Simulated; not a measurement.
All numbers below come from DFT PBE, scalar-relativistic, plane waves, PAW. All cells share a 420 eV cutoff and Γ-centred k meshes spaced at most about 0.3 Å⁻¹ (about 0.25 or finer for metals, 2π included). Spin is collinear in cells that carry moments; the others ran without spin or lost their moments.

Temperature and zero-point effects are left out.

**Question.** Order these relaxed structures of ZrCl5 by energy, lowest first, with the energy over the lowest of them.
A.
(parallel moments up to 0.8 μB)
```
CELL_PARAMETERS angstrom
8.16695 0.00000 0.00000
-4.08347 7.07278 0.00000
0.00000 0.00000 5.13970
ATOMIC_POSITIONS crystal
Zr 0.00000 0.00000 0.00000
Cl 0.83476 0.16523 0.00000
Cl 0.83476 0.66953 0.00000
Cl 0.33047 0.16523 0.00000
Cl 0.00000 0.00000 0.50000
Cl 0.66667 0.33333 0.50000
```

B.
(no moments)
```
CELL_PARAMETERS angstrom
4.53260 2.61690 2.53279
-4.53260 2.61690 2.53279
0.00000 -5.23379 2.53279
ATOMIC_POSITIONS crystal
Zr 0.50000 0.50000 0.50000
Cl 0.81478 0.81478 0.81478
Cl 0.18522 0.18522 0.18522
Cl 0.00000 0.50000 0.50000
Cl 0.50000 0.00000 0.50000
Cl 0.50000 0.50000 0.00000
```

**Answer.** A (0 meV/atom), B (430 meV/atom). Forms: A P-6m2; B R-3m. Counting Cl atoms around Zr (those within 1.25 times the shortest such distance or 1.15 times the sum of covalent radii, 1.27 where that leaves under three; a plus sign parts nearer from farther groups): A has Zr 3+2; B has Zr 2+6. Both come from invented guesses.

Weakly bound directions are ill-defined at this level, which has no dispersion term (P-6m2), and this can change margins and order among such cells. In R-3m an odd number of electrons in the primitive cell allows no gap without spin; a larger cell or a magnetic state could open one. A magnetic state wasn't ruled out in cells without spin, among them R-3m. Another magnetic order may lie lower. Cells relaxed within their symmetry can be saddle points. Some types were kept out of the candidates beforehand, so the set may lack a known form.
